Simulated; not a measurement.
Single point with PBE, no spin polarisation. Cutoff 420 eV, PAW datasets, 5×5×5 Γ-centred k mesh, fermi-dirac filling (width 0.1 eV).

Computed maps in the lattice plane spanned by b (left to right, 8.04 Å, 24 points from zero) and c (bottom to top, 8.04 Å, 24 points from zero), 60° apart, at height 0.250 along a. The fields are smooth PAW ones with compensation charges, not the true ones near nuclei.

Valence density. Digits on a logarithmic scale: 0 up to 0.03 e/Å³, each further digit a factor of 1.6, 9 from 1.3 e/Å³ up:
```
344554321001234554433333
456666542101245666654333
456788764211246788765433
457899986421246899987543
356899997531135799998653
346799999642124699999764
334689999753113579999864
323568999753101357999865
311356787653100135678765
210124566543100013456654
210012344432100001234443
111211122221111111112222
123443211111123333211111
135666531001234555432100
246788764201245677654210
146888886411246799976421
136886688631246899998642
125786068752135799999753
213688668863124689999864
211468888864112568999865
310246788764201356788765
310013566653100134667664
321111234432111123455554
333322111211122333334443
```

ELF. Ten even steps from '0' (0.01) to '9' (0.89):
```
135788620000268875311111
256788984000489887652111
256667898400489876665211
256644678720278764466521
156631257850058752236651
036642526772027762524663
115764226774004776224675
202787656776101677656787
400488877776200267777888
400048998874100014788998
200002688752000000257886
000000024420001210002442
013553100000024664200000
037999730000257777752000
069999996000478777787400
069987899600488766678840
039970079930289752257982
017980008971069862526896
203997007993028874214788
400599878995004886434688
400059999995000477666677
200003799973000025666665
100000136631000001355553
012442000000024421012221
```

The cell is Cs2PtI6. Which atoms lie within 0.2 Å of this plane, and where (fractions of b and c)?

Cs at (0.25, 0.25), I at (0.24, 0.76), I at (0.76, 0.76), I at (0.76, 0.24). The whole cell:
```
Cs I Pt
1.0
     0.00000    5.68648    5.68648
     5.68648    0.00000    5.68648
     5.68648    5.68648    0.00000
Cs I Pt
2 6 1
Cartesian
  2.8432 2.8432 2.8432
  8.5297 8.5297 8.5297
  5.6865 5.6865 2.7204
  5.6865 5.6865 8.6525
  2.7204 5.6865 5.6865
  8.6525 5.6865 5.6865
  5.6865 2.7204 5.6865
  5.6865 8.6525 5.6865
  0.0000 0.0000 0.0000
```

Origin: a known structure type with other elements, at an estimated volume, so it need not be a known compound.

The run behind this (9 atoms in its input) needed 72 s (wall time) on one thread (processor not recorded). The program was a development build.
